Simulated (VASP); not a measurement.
**BaO in VASP: one cell, several levels of theory**

Aim: gap, levels, forces and stress of rocksalt BaO at fixed geometry. Runs: PBE, r2SCAN. The results are then set beside those of the unnamed code for the same cell.

Code: VASP 6.6.1. PAW datasets, plane waves. Spin-unpolarised throughout; all numbers are computed.

**1. The system as given**

The cell comes from an earlier relaxation with r2SCAN in another program.

Space group Fm-3m (No. 225), cubic; conventional cell a = 5.544 Å, 21.30 Å³ an atom. Around Ba lie 6 O at 2.77 Å; around O lie 6 Ba at 2.77 Å.

Coordinates:

```
CELL_PARAMETERS angstrom
0.00000 2.77194 2.77194
2.77194 0.00000 2.77194
2.77194 2.77194 0.00000
ATOMIC_POSITIONS crystal
Ba 0.00000 0.00000 0.00000
O 0.50000 0.50000 0.50000
```

**2. PBE**

The input, INCAR:

```
ENCUT = 520.000000
SIGMA = 0.020000
EDIFF = 1.00e-07
GGA = PE
PREC = Accurate
IBRION = -1
ISIF = 2
ISMEAR = -1
NBANDS = 15
NELM = 120
NSW = 0
LASPH = .TRUE.
LCHARG = .TRUE.
LELF = .TRUE.
LWAVE = .FALSE.
LREAL = .FALSE.
```

The input, KPOINTS:

```
KPOINTS created by Atomic Simulation Environment
0
Gamma
8 8 8
0 0 0
```

The input, KPOINTS_OPT:

```
special points
7
Reciprocal
0.0000000000 0.0000000000 0.0000000000 1
0.5000000000 0.0000000000 0.5000000000 1
0.6250000000 0.2500000000 0.6250000000 1
0.3750000000 0.3750000000 0.7500000000 1
0.5000000000 0.5000000000 0.5000000000 1
0.5000000000 0.2500000000 0.7500000000 1
0.0000000000 0.5000000000 0.5000000000 1
```

The input, POSCAR:

```
Ba O
 1.0000000000000000
    -0.0000000000000000    2.7719426815501929    2.7719426815501929
     2.7719426815501929    0.0000000000000000    2.7719426815501929
     2.7719426815501929    2.7719426815501929    0.0000000000000000
 Ba  O
   1   1
Cartesian
 -0.0000000000000000  0.0000000000000000  0.0000000000000000
  2.7719426815501929  2.7719426815501929  2.7719426815501929
```

Potentials: the recommended PBE PAW datasets, 16 valence electrons in the neutral cell.

Command:

```
$ mpirun -np 1 vasp_std
```

**3. r2SCAN**

The input, INCAR:

```
ENCUT = 520.000000
SIGMA = 0.010000
EDIFF = 1.00e-07
ALGO = Normal
METAGGA = R2SCAN
PREC = Accurate
IBRION = -1
ISIF = 2
ISMEAR = 0
NBANDS = 15
NELM = 120
NSW = 0
LASPH = .TRUE.
LCHARG = .FALSE.
LWAVE = .FALSE.
LREAL = .FALSE.
```

KPOINTS is that of step 2.

KPOINTS_OPT is that of step 2.

POSCAR is that of step 2.

**Question.** What will these runs give? Wanted: for each run, gap; pressure; the unnamed code: gap; the unnamed code: pressure.

**Answer**, as computed:

```
 level  gap (eV)  pressure (GPa)  unnamed: gap (eV)  unnamed: pressure (GPa)
   PBE      1.98            2.83              2.05                    1.15
r2SCAN      2.32            1.67              2.38                    0.00
```

**Reading.** The gap spans 1.98 eV (PBE) to 2.32 eV (r2SCAN). Spin-orbit coupling is left out, though the cell holds Ba (Z = 56). The pressure is highest with PBE (2.8 GPa) and lowest with r2SCAN (1.7 GPa), which orders the cells that they would relax to. The two programs agree on the gap within 0.08 eV, far less than the spread between functionals. Datasets and cutoffs are each program's own.

Wall-clock times with 2 atoms in the input: PBE single point, 23 s; r2SCAN single point, 71 s. They ran on one MPI rank of Intel Xeon Platinum 8488C. This isn't a like-for-like benchmark. The hosts were shared with other jobs.
